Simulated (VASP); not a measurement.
# GaN: training a machine-learned force field on the fly

GaN, F-43m (no. 216), 32 atoms in the cell. PBE, on-the-fly training of a machine-learned force field; PAW potentials Ga, N (PBE set).

Ensemble: NpT.

## Input

INCAR.step1:
```
SYSTEM = GaN
ALGO     = Normal         ! electronic algorithm
EDIFF    = 1E-5           ! SCF threshold, eV
ENCUT    = 520            ! plane-wave cutoff, eV
GGA      = PE             ! functional
IBRION   = 0              ! ionic algorithm
ISIF     = 3              ! what is computed and relaxed
ISMEAR   = 0              ! smearing method
ISYM     = 0            
KPAR     = 4            
LANGEVIN_GAMMA= 10 10        
LANGEVIN_GAMMA_L= 10           
LASPH    = .True.         ! aspherical terms in the spheres
LCHARG   = .False.        ! write CHGCAR
LREAL    = Auto         
LWAVE    = .False.        ! write WAVECAR
MDALGO   = 3            
ML_LMLFF = .True.       
ML_MODE  = train        
NCORE    = 2            
NELM     = 60             ! most SCF steps
NSW      = 4000           ! ionic steps
PMASS    = 100          
POTIM    = 1.0            ! step
PREC     = Normal         ! precision mode
RANDOM_SEED= 398245 0 0   
SIGMA    = 0.05           ! smearing width, eV
TEBEG    = 210          
TEEND    = 910           
```

INCAR.step2:
```
SYSTEM = GaN
ALGO     = Normal         ! electronic algorithm
EDIFF    = 1E-5           ! SCF threshold, eV
ENCUT    = 520            ! plane-wave cutoff, eV
GGA      = PE             ! functional
ISMEAR   = 0              ! smearing method
ISYM     = 0            
KPAR     = 4            
LASPH    = .True.         ! aspherical terms in the spheres
LCHARG   = .False.        ! write CHGCAR
LREAL    = Auto         
LWAVE    = .False.        ! write WAVECAR
ML_LMLFF = .True.       
ML_MODE  = refit        
NCORE    = 2            
NELM     = 60             ! most SCF steps
PREC     = Normal         ! precision mode
SIGMA    = 0.05           ! smearing width, eV
```

KPOINTS:
```
k-points
0
Monkhorst-Pack
  2 2 2
```

POSCAR:
```
GaN
1.0
    0.0000000000      4.5070012150      4.5070012150
    4.5070012150      0.0000000000      4.5070012150
    9.0140024300      9.0140024300      0.0000000000
Ga N
16 16
Direct
    0.0000000000      0.0000000000      0.0000000000
    0.0000000000      0.0000000000      0.2500000000
    0.0000000000      0.0000000000      0.5000000000
    0.0000000000      0.0000000000      0.7500000000
    0.0000000000      0.5000000000      0.0000000000
    0.0000000000      0.5000000000      0.2500000000
    0.0000000000      0.5000000000      0.5000000000
    0.0000000000      0.5000000000      0.7500000000
    0.5000000000      0.0000000000      0.0000000000
    0.5000000000      0.0000000000      0.2500000000
    0.5000000000      0.0000000000      0.5000000000
    0.5000000000      0.0000000000      0.7500000000
    0.5000000000      0.5000000000      0.0000000000
    0.5000000000      0.5000000000      0.2500000000
    0.5000000000      0.5000000000      0.5000000000
    0.5000000000      0.5000000000      0.7500000000
    0.1250000000      0.1250000000      0.0625000000
    0.1250000000      0.1250000000      0.3125000000
    0.1250000000      0.1250000000      0.5625000000
    0.1250000000      0.1250000000      0.8125000000
    0.1250000000      0.6250000000      0.0625000000
    0.1250000000      0.6250000000      0.3125000000
    0.1250000000      0.6250000000      0.5625000000
    0.1250000000      0.6250000000      0.8125000000
    0.6250000000      0.1250000000      0.0625000000
    0.6250000000      0.1250000000      0.3125000000
    0.6250000000      0.1250000000      0.5625000000
    0.6250000000      0.1250000000      0.8125000000
    0.6250000000      0.6250000000      0.0625000000
    0.6250000000      0.6250000000      0.3125000000
    0.6250000000      0.6250000000      0.5625000000
    0.6250000000      0.6250000000      0.8125000000
```

Commands (each step's output is kept before the next begins):
```
cat potpaw_PBE.64/Ga/POTCAR potpaw_PBE.64/N/POTCAR > POTCAR
cp INCAR.step1 INCAR
mpirun -np 8 vasp_std > vasp.out
cp ML_ABN ../ML_AB1
cp ML_FFN ../ML_FFB
cp ML_ABN ML_AB
cp INCAR.step2 INCAR
mpirun -np 8 vasp_std > vasp.out
cp ML_FFN ../ML_FF
```

## Result

- Force error on the training data (eV/Å): 0.0124
- Energy error on the training data (eV/atom): 0.00010
- Steps with first-principles forces: 136
- Steps in all: 4000

Stages of the training:

| From (K) | To (K) | Steps | With first-principles forces | Force error (eV/Å) |
|---|---|---|---|---|
| 210 | 910 | 4000 | 136 | 0.0147 |

The force field was trained in 4000 steps, 136 of them with a first-principles calculation.

Limits: the cell is only 5.2 Å across, so each atom moves in step with near copies of itself.

VASP 6.6.1 took 3404 s on 8 cores (AMD EPYC 9R45 (Zen 5)), a shared host.
